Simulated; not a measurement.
## Bi started on an O site in monoclinic HfO2, 96 atoms, charge −1 (first site at 0.276, 0.629, 0.510 in fractions of the cell)

All numbers come from an electronic-structure code (PAW, plane waves, no spin–orbit coupling) at the single k point (¼, ¼, ¼) without its symmetry partners. The atoms were relaxed with PBEsol in a fixed cell; other functionals are single points on those atoms unless said otherwise. The valence top and gap of the host come from its small cell on a dense mesh, with the band extrema sought between the mesh points, lined up by the mean potential, PBEsol gap 3.97 eV, HSE06 gap 5.67 eV. The charge correction uses an assumed dielectric constant of 18.

Cell: a = 10.192 Å, b = 10.353 Å, c = 10.541 Å, α = 90.00°, β = 99.61°, γ = 90.00°.

Nearest atoms after relaxation, from the placed atom (for vacancies from the middle of the vacant sites): Hf at 2.50 Å, Hf at 2.57 Å, Hf at 2.66 Å, O at 2.71 Å, O at 2.75 Å, O at 2.82 Å, Hf at 2.83 Å, O at 2.86 Å.

Chemical potentials μ are those of reference phases of the elements at zero temperature by the same functional (the usual solids, diamond for C, grey Sn, and the molecules H2, N2, O2, F2, Cl2, Br2 and S8).

```csv
functional,E(defect) − E(host) − Σ nμ + q·E_VBM (eV),monopole (eV),alignment (eV),formation energy at E_F = VBM (eV),moment (μB),"wall time, shared host"
PBEsol,17.54,0.11,-0.16,17.49,0 (no spin),18 s on NVIDIA GB200 (relaxation)
HSE06,19.80,0.11,-0.15,19.76,0 (no spin),54 s on NVIDIA GB200
```

HSE06 one-electron levels near the gap (the ten most localised at most), from the host's valence top, not corrected for the charge's images:

```csv
level (eV),spin,filling,atoms sharing it,element of the atom with most weight
-0.30,both,2.00,39.9,spread
-0.28,both,2.00,38.1,spread
-0.20,both,2.00,34.6,spread
-0.13,both,2.00,29.1,spread
-0.05,both,2.00,19.2,O
0.06,both,2.00,17.9,O
2.63,both,2.00,6.0,Bi
3.12,both,2.00,6.0,Bi
3.50,both,2.00,6.0,Bi
5.80,both,0.00,10.2,Hf
```

All elements are taken at their own reference at once; growth conditions shift these energies, within the limits that competing phases set.

One k point and a cell of this size can leave errors of several tenths of an eV in such numbers.
